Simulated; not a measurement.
All numbers below come from an electronic-structure code, DFT PBE, scalar-relativistic, plane waves, PAW. Settings: cutoff 420 eV, Γ-centred meshes spaced at most about 0.3 Å⁻¹, and about 0.25 Å⁻¹ or finer for metals (2π included), Gaussian smearing. No spin polarisation.

Temperature and zero-point effects are left out.

Two relaxed structures of SnPtSe3:

A. Space group Cmmm (No. 65), orthorhombic, a = 5.619 Å, b = 8.658 Å, c = 5.165 Å. Sn is surrounded by 2 Se at 2.81 Å; Pt has 6 Se at 2.58 Å; Se on a site of symmetry mmm has 2 Pt at 2.58 Å and 2 Sn at 2.81 Å; Se on a site of symmetry 2/m has 2 Pt at 2.58 Å and 2 Se at 2.81 Å.

B. Space group P6_3/mmc (No. 194), hexagonal, a = 5.642 Å, c = 10.290 Å. Around Sn lie 6 Se at 3.05 Å; around Pt lie 6 Se at 2.82 Å; around Se lie 4 Se at 2.80–2.84 Å, 2 Pt at 2.82 Å and 2 Sn at 3.05 Å.

Problem. Which form is favoured at zero pressure, and by what margin per atom?

Solution. A is lower, by 227 meV/atom. A has space group Cmmm (No. 65), 25.1 Å³/atom and no gap on its mesh; B has space group P6_3/mmc (No. 194), 28.4 Å³/atom and no gap. Counting Se atoms around Pt and Sn (those within 1.25 times the shortest such distance or 1.15 times the sum of covalent radii), A has Sn 2, Pt 6 and B has Sn 6, Pt 6. The denser one is the lower, and pressure would at first widen the difference. Even the lower one lies +0.11 eV/atom against the reference forms of the elements (uncorrected), so neither is stable at this level. Both come from invented guesses.

Spin–orbit coupling, which can matter for Pt, is left out. Cells relaxed within their symmetry can be saddle points.
